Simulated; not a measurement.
Crystal: Lu2Se3.

```
Lu Se
1.0
     4.05058    0.00000    0.00000
    -2.02529    3.50791    0.00000
     0.00000    0.00000   10.60520
Lu Se
2 3
Direct
  0.66667 0.33333 0.17519
  0.33333 0.66667 0.82481
  0.66667 0.33333 0.69599
  0.33333 0.66667 0.30401
  0.00000 0.00000 0.00000
```

The cell was built by a generator and needn't be a form met in nature.

Base run:

```yaml
Program: an electronic-structure code
Functional: revPBE
Potentials_or_basis: built-in PAW
Cutoff: "420 eV (not typed: the program's choice for these potentials)"
k_mesh: 6 × 6 × 3
Occupations: fermi-dirac, width 0.05 eV
Spin: no spin polarisation
```

Its results: band gap on the k mesh 2.00 eV, indirect (least direct gap 2.63 eV); pressure 1.3 GPa; largest force 0.113 eV/Å.

Question: After a change of settings the same cell gave: band gap on the k mesh 2.35 eV, indirect (least direct gap 3.04 eV); pressure -1.0 GPa; largest force 0.192 eV/Å. Which change was it?
A. functional from revPBE to LDA
B. functional from revPBE to PBEsol
C. functional from revPBE to r2SCAN; cutoff from 420 eV (not typed: the program's choice for these potentials) to 500 eV (not typed: the program's choice for these potentials)
D. functional from revPBE to RPBE

Answer: C.

r2SCAN gives the wider gap, since meta-GGAs in the generalised Kohn-Sham scheme recover part of the derivative discontinuity.

Caveats: spin-orbit coupling is left out, which moves the levels of the heavy elements; the PAW data sets come from PBE, with cores solved anew for the run's functional, which leaves a small shift of forces and pressure; this functional lacks dispersion, which binds the layers, so the pressure and a relaxed spacing across them are unreliable (some runs).

Run times: 7 timed runs behind this (inputs of 5 atoms) took 32 to 56 s of wall time each (median 34 s), on 2 threads of Arm Neoverse N1. Among them: revPBE band structure, 32 s; RPBE band structure, 33 s; LDA band structure, 33 s; PBEsol band structure, 34 s; PBE band structure, 54 s; r2SCAN band structure, 56 s. Each time covers all that its run computed. The hosts were shared, so the times are rough. The program was a development build.
